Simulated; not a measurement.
input.yaml

```yaml
crystal:
  lattice:
    - [0.0, 2.514509054, 2.514509054]
    - [2.514509054, 0.0, 2.514509054]
    - [2.514509054, 2.514509054, 0.0]
  atoms:
    - { symbol: Fe, position: [0.125, 0.125, 0.125] }
    - { symbol: Fe, position: [0.875, 0.875, 0.875] }
hamiltonian:
  xc: revpbe
  pseudopotentials:
    kind: paw
    paw:
      Fe: "pseudopotentials/Fe.paw"
basis:
  ecutwfc: 420
  fft_grid_basis: typed
kpoints:
  mp_grid: { grid: [11, 11, 11], shift: [0, 0, 0] }
magnetization:
  spin_polarized: false
scf:
  occupations: { method: fermi_dirac, width: 0.1 }
relax:
  max_steps: 60
  f_tol: 0.01
  cell: {}
```

and its output:

```
Engine: dft, aarch64-unknown-linux-gnu
Pseudopotentials: kind: paw
Pseudopotential: Fe, paw, valence charge 16, recommended cutoff 420 eV (normal) 
Functional definition: revPBE
  parameter kappa = 1.245
  parameter beta = 0.06672455060314922
  exchange = pbe_x(kappa = kappa, mu = beta*pi^2/3)
  correlation = pbe_c(beta = beta)
Crystal: 2 atoms, lattice volume = 31.797 Å³
Basis set: ecut = 420 eV, 609 PW (Γ), exchange–correlation on 48×48×48 points (8 copies of the dense FFT grid, shifted against one another)
Bands: 20, of which v1, the nominal top of the filled ones, is band 16 counted from 1 (15 counted from 0)
Symmetry: 48 space group operations
Space group: Fd-3m (ITA 227), of the structure as read, at distance tolerance 3.2e-5 Å
k-points: 56 of 1331
Non-local potential: Fe, projectors of the file, l = 0: 3, l = 1: 2, l = 2: 3, l = 3: 1
PAW form: soft (Blöchl's): semilocal exchange-correlation on the pseudo side does not see the compensation charge
PAW frozen core: Fe, regenerated for the run's functional, and the local potential with it (the file was generated under x = pbe(κ = 0.804, μ = 0.2195149727645171), c = pbe(β = 0.06672455060314922))
PAW one-centre angular grid: Fe, 590 points (default); XC on 64 Gauss nodes
Initial density: superposition of atomic densities (neutral atoms: chi_scale 0, normalization atom), corrected by the library's trained network
Initial wavefunctions: pseudopotential atomic-orbital guess
Functional: x = revpbe(κ = 1.245, μ = 0.2195149727645171), c = pbe(β = 0.06672455060314922)
SCF iter   1: F=—  HF=-8965.169769 eV  |F-HF|=—  |Δ(HF+E_count)|=         —  Δρ=1.60e-2  dr2=4.98e-2  ethr=1.77e-3  ⟨swp⟩=4.0  Hψ=4264  notcnv=0
SCF iter   2: F=—  HF=-8965.162762 eV  |F-HF|=—  |Δ(HF+E_count)|=   7.01e-3  Δρ=5.17e-3  dr2=4.97e-3  ethr=1.56e-4  ⟨swp⟩=2.0  Hψ=1703  notcnv=0
SCF iter   3: F=—  HF=-8965.162025 eV  |F-HF|=—  |Δ(HF+E_count)|=   7.37e-4  Δρ=1.66e-3  dr2=7.84e-4  ethr=1.55e-5  ⟨swp⟩=1.7  Hψ=1338  notcnv=0
SCF iter   4: F=—  HF=-8965.161966 eV  |F-HF|=—  |Δ(HF+E_count)|=   5.88e-5  Δρ=4.78e-4  dr2=5.80e-5  ethr=2.45e-6  ⟨swp⟩=2.0  Hψ=1568  notcnv=0
SCF iter   5: F=—  HF=-8965.161976 eV  |F-HF|=—  |Δ(HF+E_count)|=   9.51e-6  Δρ=1.04e-4  dr2=4.84e-6  ethr=1.81e-7  ⟨swp⟩=2.5  Hψ=1899  notcnv=0
SCF iter   6: F=—  HF=-8965.161977 eV  |F-HF|=—  |Δ(HF+E_count)|=   8.18e-7  Δρ=4.89e-5  dr2=7.86e-7  ethr=1.51e-8  ⟨swp⟩=1.2  Hψ=1253  notcnv=0
SCF iter   7: F=-8965.161977 eV  HF=-8965.161977 eV  |F-HF|=6.03e-9  |Δ(HF+E_count)|=   1.55e-7  Δρ=1.08e-5  dr2=2.47e-8  ethr=3.13e-10  ⟨swp⟩=2.9  Hψ=4427  notcnv=0
SCF 1 converged in 7 iterations: F = -8965.161977 eV  dr2 = 2.47e-8
...
relax step   4: F+E_penalty+E_count = -8965.23359648 eV  Δ(F+E_penalty+E_count) = -2.019e-4 eV  max|allowed force component| = 4.163e-16 eV/Å  Δτ_max = 0.0000 Å  P = -0.037 GPa  Ω = 29.509 Å³  energy of the carried Pulay correction = +1.086e-3 eV  (6 SCF iters, dr2 threshold 2.00e-7 eV, accepted)
Initial wavefunctions: pseudopotential atomic-orbital guess (no wavefunctions were taken with the density)
iter 1 solved again at ethr=4.76e-8 eV; its pass at ethr=3.10e-3 eV (dr2=1.52e-5 eV) is discarded
SCF iter   1: F=—  HF=-8965.232397 eV  |F-HF|=—  |Δ(HF+E_count)|=         —  Δρ=1.39e-4  dr2=7.48e-7  ethr=4.76e-8  ⟨swp⟩=3.0  Hψ=7760  notcnv=0
SCF iter   2: F=—  HF=-8965.232405 eV  |F-HF|=—  |Δ(HF+E_count)|=   8.52e-6  Δρ=9.41e-5  dr2=9.46e-7  ethr=2.34e-9  ⟨swp⟩=2.0  Hψ=2037  notcnv=0
SCF iter   3: F=—  HF=-8965.232405 eV  |F-HF|=—  |Δ(HF+E_count)|=   2.12e-7  Δρ=2.01e-5  dr2=2.31e-8  ethr=2.34e-9  ⟨swp⟩=2.1  Hψ=1569  notcnv=0
SCF iter   4: F=—  HF=-8965.232405 eV  |F-HF|=—  |Δ(HF+E_count)|=   7.00e-9  Δρ=5.06e-6  dr2=1.71e-9  ethr=7.22e-11  ⟨swp⟩=2.0  Hψ=1974  notcnv=0
SCF iter   5: F=—  HF=-8965.232405 eV  |F-HF|=—  |Δ(HF+E_count)|=   6.36e-9  Δρ=1.17e-6  dr2=7.84e-11  ethr=5.34e-12  ⟨swp⟩=2.1  Hψ=2048  notcnv=0
SCF iter   6: F=-8965.232405 eV  HF=-8965.232405 eV  |F-HF|=5.46e-12  |Δ(HF+E_count)|=  1.93e-10  Δρ=1.66e-7  dr2=7.24e-12  ethr=1.00e-12  ⟨swp⟩=5.4  Hψ=5159  notcnv=0
SCF 5 converged in 6 iterations: F = -8965.232405 eV  dr2 = 7.24e-12
relax step   5: F+E_penalty+E_count = -8965.23240535 eV  Δ(F+E_penalty+E_count) = +1.191e-3 eV  max|allowed force component| = 4.071e-16 eV/Å  Δτ_max = 0.0000 Å  P = -0.011 GPa  Ω = 29.509 Å³  stress off target by 1.06e-2 GPa  SCF on the basis re-selected at this cell (its energy is not comparable with the rows above)  (6 SCF iters)
basis re-selected at this cell: Δ(F+E_penalty+E_count) = +1.191e-3 eV, ΔP = +0.027 GPa vs the last step (what re-selecting the basis moved, of the pressure what is left beyond the Pulay correction that the steps carried, after the strain that the cell walked since its last selection, with what the two solves' SCF thresholds leave and, on support functions, any second-order correction that the steps lacked; it is no measure of the basis error at this ecutwfc). This SCF's stress stands 1.06e-2 GPa from its target on what of the cell is left free (relax.cell.stress_tol is 5.00e-2 GPa) and its largest allowed force component is 4.07e-16 eV/Å (relax.f_tol is 1.00e-2 eV/Å): within both
SCF converged after 6 iterations
Free energy (F): -8965.232405 eV
Harris-Foulkes:  -8965.232405 eV  (|F-HF|=5.46e-12)
Internal energy: -8965.146236 eV  (E = F + TS)
E sigma→0 (E₀):  -8965.189321 eV
Entropy (-TS):   -0.086169 eV (-43.085 meV/atom)
Fermi energy:    13.317048 eV
--- Per-component energies (eV) ---
  E_band       = -592.540894
  E_kinetic    = 711.062991
  E_local      = -5337.755788  (includes V_loc(G=0)·N_el)
  E_nonlocal   = 433.134713
  E_hartree    = 2253.117387
  E_xc         = -235.463703
  E_vxc        = -302.802980  (∫ρ·V_xc dr)
  E_paw        = -2741.100034  (= ΣΔE_a)
  E_vpaw       = -602.416329  (= ΣTr[D̂ρ^β])
  E_aug_tail   = 0.001685  (compensation charges beyond the density's cutoff)
  E_ewald      = -4048.074853
  E_core_change = -0.068632  (= ΣΔE_core)
  E_smearing   = -0.086169  (= −TS)
  E_closure    = -0.000000  (closes the sum)
  Σ components = -8965.232405   (vs F -8965.232405, Δ=0.00e0)
--- Forces (eV/Å), atoms counted from 1 ---
  atom   1  Fe    -0.00000000    -0.00000000    -0.00000000
  atom   2  Fe     0.00000000     0.00000000     0.00000000
  max |Σ_I F_I| component: 9.25e-17 eV/Å
--- Stress (GPa, compression-positive) ---
       -0.010606      -0.000000       0.000000
       -0.000000      -0.010606      -0.000000
        0.000000      -0.000000      -0.010606
  P = ⅓ Tr σ = -0.0106 GPa (-0.106 kbar)
--- Relaxed structure (4 steps of the walk, 4 accepted, 1 SCFs on fresh bases) ---
  F+E_penalty+E_count = -8965.23240535 eV   max|allowed force component| = 4.071e-16 eV/Å   (the final SCF, on the basis selected at the relaxed cell)
  cell:  # Å, volume = 29.5095 Å³
    - [5.09537203289559e-35, 2.452697163530627, 2.452697163530627]
    - [2.452697163530627, 1.2141316172134023e-33, 2.452697163530627]
    - [2.452697163530627, 2.452697163530627, 2.1957868854259427e-33]
  atoms:
    - { symbol: Fe, position: [0.12499999999999999, 0.12499999999999999, 0.12499999999999999] }
    - { symbol: Fe, position: [0.875, 0.875, 0.875] }
```

Time and hardware: the revPBE relaxation behind this (2 atoms in its input) took 4.7 s of wall time on 2 threads of Arm Neoverse V1. The host was shared, so the time is rough. The program was a development build.
